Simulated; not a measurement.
# Two states of SrNiS2

```
CELL_PARAMETERS angstrom
4.27234 -0.00778 0.00964
-0.00778 4.29580 0.02391
0.01936 0.04800 8.44370
ATOMIC_POSITIONS crystal
S 0.78593 0.27262 0.50896
S 0.22652 0.75553 0.51442
S 0.24620 0.21275 0.16011
S 0.77730 0.71284 0.84590
Sr 0.24689 0.24338 0.79435
Sr 0.73523 0.81400 0.19379
Ni 0.23427 0.24438 0.42068
Ni 0.78652 0.74750 0.57349
```

Method: r2SCAN; PAW, plane waves to 500 eV, 4×4×2 (shifted by 0.5, 0.5, 0 steps) mesh, fermi-dirac occupations (width 0.1 eV), atoms fixed.

State A: no moments (no spin polarisation). State B: Ni8 down (collinear spin).

Task: Compare the two self-consistent states.

Result: They are level within 1 meV an atom.

```csv
state,free energy (meV/atom),largest moment in a small sphere (μB),net moment (μB/cell),gap on mesh (eV),pressure (GPa),largest force (eV/Å)
A,0.1,0.00,0.00,0.15,7.5,4.57
B,0.0,0.45,0.94,metal,7.8,4.57
```

Origin: a cell with some sites substituted, so it need not be a known compound. Caveats: semilocal functionals often miss the gap of such magnets; the k mesh is coarse if the cell is a metal; atoms or cell far from equilibrium; no spin polarisation, so a magnetic state may lie lower; the gap is not wide against the smearing.

Of two timed runs behind this (inputs of 8 atoms), the shorter took 42 s of wall time and the longer 3.9 min, on one thread (processor not recorded). The program was a development build.
